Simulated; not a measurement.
# Li3Sb: the cell at several levels of theory

An exercise on one series of results from a longer session: the logs are not shown, and one member is left open.

The runs shown are made with an electronic-structure code. PAW datasets, plane waves, zero pressure. All values are calculated for a non-magnetic cell, which may be hypothetical.

### The cell

The symmetry is Fm-3m (No. 225, cubic); a = 6.241 Å in the conventional setting, 15.19 Å³ an atom. Li has 4 Li at 2.70 Å and 4 Sb at 2.70 Å; Li has 8 Li at 2.70 Å; Sb has 8 Li at 2.70 Å.

Coordinates:

```cif
data_structure
_symmetry_space_group_name_H-M 'P 1'
_symmetry_Int_Tables_number 1
_cell_length_a 4.4130
_cell_length_b 4.4130
_cell_length_c 4.4130
_cell_angle_alpha 60.000
_cell_angle_beta 60.000
_cell_angle_gamma 60.000
_cell_volume 60.77
loop_
_atom_site_label
_atom_site_type_symbol
_atom_site_fract_x
_atom_site_fract_y
_atom_site_fract_z
_atom_site_occupancy
Li1 Li 0.25000 0.25000 0.25000 1
Li2 Li 0.75000 0.75000 0.75000 1
Li3 Li 0.50000 0.50000 0.50000 1
Sb1 Sb 0.00000 0.00000 0.00000 1
```

Set-up of the first run:

File input.yaml:

```yaml
crystal:
  lattice:
    - [0.0, 3.1204454144, 3.1204454144]
    - [3.1204454144, 0.0, 3.1204454144]
    - [3.1204454144, 3.1204454144, 0.0]
  atoms:
    - { symbol: Li, position: [0.25, 0.25, 0.25] }
    - { symbol: Li, position: [0.75, 0.75, 0.75] }
    - { symbol: Li, position: [0.5, 0.5, 0.5] }
    - { symbol: Sb, position: [0.0, 0.0, 0.0] }
kpoints:
  mp_grid: { grid: [6, 6, 6] }
hamiltonian:
  xc: pbe
scf:
  occupations: { method: fermi_dirac, width: 0.02 }
relax:
  f_tol: 0.005
  cell: {}
output:
  write_density: true
  write_potential: true
  elf: true
  volumetric_format: npy
```

Launch:

```sh
dft run input.yaml --threads 2 --pin off --max-ram 2211MiB --backend cpu --events-out ev --progress --plain --runs-dir out
```

Among the steps run: PBE: cell and atoms; r2SCAN: cell and atoms; Relaxing with PBEsol; Relaxing with LDA; Relaxation with HSE06.

One of the session's tables, all rows but one given; the rest of the session is left out.

```
 level  a (Å)  volume (Å³/atom)
   PBE      ?                 ?
r2SCAN  6.543            17.510
PBEsol  6.488            17.070
   LDA  6.381            16.236
 HSE06  6.517            17.300
```

Q: Estimate the row for PBE from the others.

**Answer.** a (Å): 6.549; volume (Å³/atom): 17.553. In the column «a (Å)» it is the highest.

From the start to the first minimum the volume moved by +15.5 %. LDA gives the smallest cell and PBE the largest; they differ by 8.1 % in volume, a mean of 2.6 % in length. The meshes differ: PBE 6×6×6, r2SCAN 6×6×6, PBEsol 6×6×6, LDA 6×6×6, HSE06 4×4×4.

Wall time of the runs with 4 atoms in the input: PBEsol relaxation, 2.6 s; PBE relaxation, 2.8 s; LDA relaxation, 3.1 s; r2SCAN relaxation, 4.9 s; HSE06 relaxation, 35 s. They ran on 2 threads of Arm Neoverse V1. The times give a sense of scale, and aren't a controlled comparison. The hosts were shared, so the times are rough. The program was a development build.
